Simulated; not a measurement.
# CaO: changes ranked by their effect on the gap on the k mesh

```
CELL_PARAMETERS angstrom
0.00000 2.62183 2.62183
2.62183 0.00000 2.62183
2.62183 2.62183 0.00000
ATOMIC_POSITIONS crystal
Ca 0.00000 0.00000 0.00000
O 0.25000 0.25000 0.25000
```

Atoms are numbered in the order listed.

The cell was built from the zincblende type and relaxed in the same program, and has space group F-43m; it needn't be a known or the stable phase.

Computed with DFT, PBE, all-electron LAPW, scalar-relativistic.

The runs use a Γ-centred 11×11×11 k mesh, Fermi–Dirac smearing of 0.05 eV, basis error target 0.25 meV/atom, no spin polarisation.

Semilocal functionals give too small gaps.

In this reference run the gap on the k mesh is 3.29 eV. Each change below is made alone, on the same k mesh, with fractional coordinates held unless an atom is moved; x, y and z are the Cartesian axes.

Task: One change shifts the gap on the k mesh by +0.22 eV. Which?
A. no relativity
B. functional lda
C. volume scaled by 1.02
D. functional pbesol
E. volume scaled by 0.9405
F. functional r2scan

Result: E. The others give: volume scaled by 1.02, -0.07 eV; no relativity, +0.06 eV; functional lda, -0.19 eV; functional r2scan, +0.42 eV; functional pbesol, -0.13 eV.

Time and hardware: 7 timed runs behind this (inputs of 2 atoms) took 17 to 23 s of wall time each (median 20 s), on one thread (processor not recorded). Launch command: `dft run input.yaml --threads 1 --pin off --max-ram 2048MiB --backend cpu --events-out ev --progress --plain --runs-dir out`. The program was a development build.
